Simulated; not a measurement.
## How much do the gradients of Nb₃NiS₆ depend on the method?

Cell: a COD entry whose atoms were relaxed with PBE, the cell held.

```
CELL_PARAMETERS angstrom
5.76800 0.00000 0.00000
-2.88400 4.99523 0.00000
0.00000 0.00000 11.88600
ATOMIC_POSITIONS crystal
Nb 0.00000 0.00000 0.00000
Nb 0.00000 0.00000 0.50000
Nb 0.33333 0.66667 0.99765
Nb 0.66667 0.33333 0.49765
Nb 0.33333 0.66667 0.50235
Nb 0.66667 0.33333 0.00235
Ni 0.33333 0.66667 0.25000
Ni 0.66667 0.33333 0.75000
S 0.33235 0.99996 0.36796
S 0.33239 0.33235 0.86796
S 0.00004 0.33239 0.36796
S 0.66765 0.00004 0.86796
S 0.66761 0.66765 0.36796
S 0.99996 0.66761 0.86796
S 0.00004 0.66765 0.13204
S 0.66765 0.66761 0.63204
S 0.66761 0.99996 0.13204
S 0.99996 0.33235 0.63204
S 0.33235 0.33239 0.13204
S 0.33239 0.00004 0.63204
```

Atom numbers follow the list; atoms alike are taken as one site, whose name carries the number of the first.

First run. Computed with an electronic-structure code: DFT, PBE, plane waves and PAW, scalar-relativistic, collinear spin, 420 eV cutoff, Γ-centred 7×7×3 k-points, Fermi–Dirac smearing 0.05 eV. Start moments as typed (μB): 2 -2 -2 -2 2 2 3 -3 0 0 0 0 0 0 0 0 0 0 0 0 by atom. The program fits them to the shells of the files, so those used differ somewhat.

| site | atom | V_zz (10²¹ V/m²) | η | m (μB) |
| --- | --- | --- | --- | --- |
| Nb1 | 1 | -2.76 | 0.00 | 0.00 |
| Nb3 | 3 | -3.08 | 0.00 | 0.02 |
| Ni | 7 | 0.54 | 0.00 | 0.84 |
| S | 9 | 4.86 | 0.35 | 0.04 |

Second run. The same atoms and settings, except that a Hubbard term is added (U = 6.0 eV on Ni d).

(1) Given the first result, estimate the second.

Answers

(1) 

```tsv
site	atom	V_zz	η	change of V_zz	m (μB)
Nb1	1	-2.86	0.00	-0.10	0.00
Nb3	3	-3.10	0.00	-0.02	0.01
Ni	7	-1.76	0.00	-2.30	1.36
S	9	3.96	0.46	-0.90	0.03
```

The largest change of V_zz is on Ni, from 0.54 to -1.76. In per cent, |V_zz| changes by +1 to +3 on Nb, -19 on S (all sites that start above 2). V_zz changes sign on Ni (same axis). The absolute magnetisation of the cell goes from 2.7 to 3.7 μB.

With no gap above 0.1 eV, as in a metal, the gradients can converge slowly in k. Without spin–orbit coupling (the program notes it for Nb) the gradients can shift by some per cent, and by up to a factor of two, as the program warns. With these PAW files V_zz is typically within 2 to 3 % of all-electron values, but misses above 10 % occur on Ni. The magnetic order is the one that the run reached from its start moments, not necessarily the measured one.
For the first run: Semilocal functionals can leave a metal where correlation in the d or f shell opens a gap in the real compound, and that would change the values at and beside Nb and Ni. The run lost most of its start moments on Nb and Ni; a state with other moments may lie lower.
For the second run: The largest force is 0.3 eV/Å, so the atoms aren't at the calculated equilibrium and relaxing them would move these values. The run lost most of its start moments on Nb; a state with other moments may lie lower.

Time and hardware: of two timed runs behind this (inputs of 20 atoms), the shorter took 2 min of wall time and the longer 4.7 min, on 4 threads of Intel Xeon Platinum 8259CL (Skylake/Cascade Lake). Launch command: `dft run input.yaml --threads 4 --pin off --max-ram 8192MiB --backend cpu --events-out ev --progress --plain --runs-dir out`. The hosts were shared, so the times are rough. The program was a development build.
